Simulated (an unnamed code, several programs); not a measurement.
B2AsN as one 4-atom ordering (P-4m2) on the zincblende lattice, relaxed with PBE in the unnamed code (plane waves, PAW): space group P-4m2 (No. 115), tetragonal; a = 2.996 Å, c = 4.299 Å in the conventional setting, 9.64 Å³ an atom. N is surrounded by 4 B at 1.72 Å; B is surrounded by 2 N at 1.72 Å and 2 As at 1.99 Å; As is surrounded by 4 B at 1.99 Å. The cell was then scaled with its shape and fractional coordinates held, which makes it stiffer than a relaxed compression. Note: simulated data, non-magnetic, for a generated structure that need not be the stable one.

```csv
V (Å³/atom),E (meV/atom)
9.066,24.30
9.355,5.75
9.645,0.00
10.223,19.88
```

(1) Pass a cubic E = c₀ + c₁u + c₂u² + c₃u³, with u = V − 9.572 Å³, through these points.

(2) Where is the minimum, and what bulk modulus follows?

(3) Predict the energy and the pressure at the withheld volume, 9.934 Å³.

## Answers

(1) c₀ = 0.33, c₁ = -9.492, c₂ = 68.667, c₃ = -12.2263 (meV and Å³).

(2) dE/du = 0 at u = +0.070, so V₀ = 9.64 Å³. B = V₀ d²E/dV² = 9.64 × (2c₂ + 6c₃u) = 9.64 × 132.165 = 1274 meV/Å³, and 1 meV/Å³ is 0.16022 GPa: 204 GPa. A third-order Birch-Murnaghan fit to all five points gives 9.64 Å³ and 202 GPa.

(3) With u = +0.362: E ≈ 5.31 meV and P = −dE/dV ≈ -5.67 GPa. The run gives 5.20 meV and, from its stress, -5.64 GPa.

Run times: 5 of the runs behind this (PBE single point; inputs of 4 atoms) needed 1.6 to 1.8 s of wall time each (median 1.8 s), on 2 threads of Arm Neoverse V2. Launch command: `dft run input.yaml --threads 2 --pin off --max-ram 2764MiB --backend cpu --events-out ev --progress --plain --runs-dir out`. The hosts were shared with other jobs. The unnamed code was a development build.
